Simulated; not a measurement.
CaP2Au2: input and output

Input file of the program:

```yaml
crystal:
  lattice:
    - [2.076309, 3.657302, 0.035067]
    - [-2.009007, 3.618445, -0.036791]
    - [0.12165, -0.001685, 7.09385]
  atoms:
    - { symbol: Au, position: [0.381511, 0.308722, 0.623486] }
    - { symbol: Au, position: [0.647226, 0.689701, 0.391749] }
    - { symbol: P, position: [0.399632, 0.330463, 0.270888] }
    - { symbol: P, position: [0.62334, 0.710884, 0.73032] }
    - { symbol: Ca, position: [0.985549, 0.935468, 0.014369] }
kpoints:
  mp_grid: { grid: [5, 5, 3], shift: [0.5, 0.5, 0.5] }
magnetization:
  spin_polarized: false
scf:
  occupations: { method: fermi_dirac }
  lower_state_search: "off"
  max_iter: 200
hamiltonian:
  pseudopotentials: { kind: paw }
  xc: pbe
basis:
  ecutwfc: 420
  fft_grid_basis: typed
output:
  forces: true
  stress: true
  eigenvalues: true
  bader: true
  populations: true
  elf: true
  write_potential: true
  volumetric_format: npy
  dos:
    e_range: [-12, 8]
    de: 0.05
    projected: { site_lists: { Au: [Au], Ca: [Ca], P: [P] } }
checkpoint:
  read: saved_state
```

The run starts from an earlier solution of this cell. 

Output (shortened):

```
SCF iter   1: F=—  Δρ=8.08e-4  dr2=1.97e-3
SCF iter   2: F=—  Δρ=4.35e-4  dr2=7.80e-4
SCF iter   3: F=—  Δρ=1.21e-4  dr2=8.80e-5
SCF iter   4: F=—  Δρ=5.33e-5  dr2=9.06e-6
SCF iter   5: F=—  Δρ=1.81e-5  dr2=8.00e-7
SCF iter   6: F=—  Δρ=7.82e-6  dr2=1.04e-7
SCF iter   7: F=-29628.0574 eV  Δρ=3.27e-6  dr2=1.90e-8
Free energy (F): -29628.0574 eV
Harris-Foulkes:  -29628.0574 eV  (|F-HF|=4.12e-9)
Internal energy: -29627.9507 eV  (E = F + TS)
E sigma→0 (E₀):  -29628.0041 eV
Entropy (-TS):   -0.1068 eV (-21.356 meV/atom)
Fermi energy:    11.2730 eV
--- Per-component energies (eV) ---
  E_band       = -850.5240
  E_kinetic    = 1629.7056
  E_local      = -7165.1839  (includes V_loc(G=0)·N_el)
  E_nonlocal   = 275.5283
  E_hartree    = 3027.6548
  E_xc         = -718.3185
  E_vxc        = -846.0515  (∫ρ·V_xc dr)
  E_paw        = -21408.4654  (= ΣΔE_a)
  E_vpaw       = -799.8401  (= ΣTr[D̂ρ^β])
  E_aug_tail   = 0.0028  (compensation charges beyond the density's cutoff)
  E_ewald      = -5268.8745
  E_smearing   = -0.1068  (= −TS)
--- Stress (GPa, compression-positive) ---
        4.9652      -4.1282      -0.4669
       -4.1282       5.3245       0.0530
       -0.4669       0.0530       5.8355
  P = ⅓ Tr σ = 5.3751 GPa (53.751 kbar)
```

Absolute energies hang on the potentials; compare differences alone.

Origin: a cell with some sites substituted, so it need not be a known compound. Caveats: many states at the Fermi level without spin polarisation, so a magnetic state may lie lower; the k mesh is coarse if the cell is a metal; atoms or cell far from equilibrium.

Cost: the run behind this (5 atoms in its input) took 30 s on 2 threads (processor not recorded). The program was a development build.
